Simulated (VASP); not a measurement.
# LiH: self-consistent run

LiH, I4mm (no. 107), 2 atoms in the cell. PBE; PAW potentials Li_sv, H (PBE set).

The cell is changed on purpose: last atom moved by 0.04 Å along z, cell strained by +1.0% along z.

What the run is for: energy.

## Input

INCAR:
```
GGA = PE
ISMEAR = 0
SIGMA = 0.03
LWAVE = False
LCHARG = False
ISIF = 2
PREC = Accurate
LASPH = True
LREAL = False
ALGO = Normal
EDIFF = 1E-8
NELM = 120
GGA_COMPAT = False
ENCUT = 1050
EFERMI = MIDGAP
NBANDS = 22
```

KPOINTS:
```
Automatic mesh
0
Gamma
  18 18 18
  0 0 0
```

POSCAR:
```
LiH
1.0
    0.0000000000      2.0367500000      2.0571175000
    2.0367500000      0.0000000000      2.0571175000
    2.0367500000      2.0367500000      0.0000000000
Li H
1 1
Direct
    0.0000000000      0.0000000000      0.0000000000
    0.5098195700      0.5098195700      0.4901804300
```

Commands:
```
cat potpaw_PBE.64/Li_sv/POTCAR potpaw_PBE.64/H/POTCAR > POTCAR
mpirun -np 1 vasp_std > vasp.out
```

## Result

- Pressure (GPa): -2.02
- Gap on the mesh (eV): 2.928
- Fermi level (eV): 1.311

Levels at the zone centre (eV from the valence top there):

| 1 | 2 | 3 |
|---|---|---|
| -39.115 | 0.000 | 20.533 |

The largest force is 0.032 eV/A.

VASP 6.6.1 took 242 s on 1 core (Intel Xeon 6975P-C (Granite Rapids)), a shared host.
